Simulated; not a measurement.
## Gd2SeO2 in the Ce2O2S-type structure

**The experiment.** The Crystallography Open Database holds a cell as deposited of trigonal Gd2SeO2 (space group P-3m1), temperature not stated (1960): a, c = 3.873, 6.854 Å, 17.81 Å³/atom.

Level of theory: DFT, r²SCAN, scalar-relativistic, collinear spin; plane waves to 500 eV with PAW datasets, 8×8×4 k-mesh, Gaussian smearing of 0.05 eV. The datasets are the program's generated set soft_2.

```xyz
5
Lattice="3.8915 0.0000 0.0000 -1.9458 3.3702 0.0000 0.0000 0.0000 6.8771" Properties=species:S:1:pos:R:3 pbc="T T T"
Gd    0.0000    2.2468    1.9933
Gd    1.9458    1.1234    4.8838
O     0.0000    2.2468    4.2981
O     1.9458    1.1234    2.5790
Se    0.0000    0.0000    0.0000
```

The start was a prototype's sites filled with these elements; the Crystallography Open Database holds the compound in this structure.

Magnetic state: ferromagnetic, site spin moments Gd 6.86 μB.

The cell above was scaled in volume, and shape and atoms were relaxed at each volume within its symmetry. Energies are counted from the cell above.

```json
{"V (Å³/atom)": "17.317", "ΔE (meV/atom)": "10.95", "P from the stress (GPa)": "5.05"}
{"V (Å³/atom)": "17.678", "ΔE (meV/atom)": "2.62", "P from the stress (GPa)": "2.38"}
{"V (Å³/atom)": "18.039", "ΔE (meV/atom)": "0.00", "P from the stress (GPa)": "-0.01"}
{"V (Å³/atom)": "18.399", "ΔE (meV/atom)": "2.50", "P from the stress (GPa)": "-2.16"}
{"V (Å³/atom)": "18.760", "ΔE (meV/atom)": "9.57", "P from the stress (GPa)": "-4.08"}
{"V (Å³/atom)": "19.301", "ΔE (meV/atom)": "27.72", "P from the stress (GPa)": "-6.59"}
```

Question: Do the energies and the pressures agree? Compare −ΔE/ΔV between neighbouring points (1 meV/Å³ = 0.1602 GPa) with the mean of their pressures.

Answer: 
```csv
interval (Å³/atom),−ΔE/ΔV (GPa),mean P (GPa)
17.32 to 17.68,3.7,3.7
17.68 to 18.04,1.2,1.2
18.04 to 18.40,-1.1,-1.1
18.40 to 18.76,-3.1,-3.1
18.76 to 19.30,-5.4,-5.3
```
They differ by 0.04 GPa at most.

Question: What do the two routes give for V0, B0 and B0′?

Answer: A third-order Birch–Murnaghan fit of the energies: V0 = 18.04 Å³/atom, B0 = 113 GPa, B0′ = 4.5. A polynomial of P in ln V, with B = −dP/d ln V at P = 0: V0 = 18.04 Å³/atom, B0 = 113 GPa, B0′ = 4.5.

B0·V0 = 113.4 GPa × 18.04 Å³ = 12.77 eV/atom sets the scale: near the minimum ΔE ≈ ½ B0 V0 x², with x = V/V0 − 1, and a pressure of 1.1 GPa squeezes the volume by about 1 %. At the ends of the curve: x = −4.0 % predicts 10.2 meV/atom and the run gives 10.9; x = +7.0 % predicts 31.4 meV/atom and the run gives 27.7. Compression costs more and expansion less than the parabola says, since the crystal stiffens as it shrinks; B0′ measures that.

**Against experiment.** r²SCAN gives 3.892, 6.877 Å and 18.04 Å³/atom, +1.3 % in volume (+0.4 % in length) from the database's cell. The static lattice lacks zero-point motion and thermal expansion, roughly 0.6 to 1.5 % in volume at 300 K (room temperature assumed) by Grüneisen's rule, γ·3k_BT/(B0·V0) with γ of 1 to 2.5, so this level's own overestimate is larger than the figure, nearer 1.9 to 2.8 %.

No spin–orbit coupling, a notable omission for heavy elements. The run wasn't fully tested for a lower electronic state. Site moments are of spin, integrated over atomic spheres.

The equation of state describes a fairly stiff, mainly ionic solid. Oxygen sits in tetrahedra of Gd that share edges to form oxide layers, and selenide ions hold these layers together through longer, softer contacts. The bulk modulus of 113 GPa therefore averages over two kinds of bonding, with the Gd–O framework probably carrying most of the resistance within the layers. The curve is asymmetric because closed-shell repulsion rises steeply on compression, while the Coulomb attraction fades slowly on expansion.

The spin moment of 6.86 μB fits trivalent Gd with a half-filled 4f shell, whose orbital moment vanishes to first order. These 4f electrons are compact and take little part in bonding, so the magnetic order should have little effect on the volume or stiffness. The match between energies and pressures shows that the curve is numerically sound, not that the functional is accurate; the excess volume may come from the functional or the datasets. With only the ferromagnetic arrangement computed, the magnetic ground state remains open.

Time and hardware: 6 of the runs behind this (inputs of 5 atoms) took 59 to 86 s of wall time each (median 75 s), on 4 threads of Arm Neoverse V1. Launch command: `dft run input.yaml --threads 4 --pin off --max-ram 8192MiB --backend cpu --events-out ev --progress --plain --runs-dir out`. The hosts were shared, so the times are rough. The program was a development build.
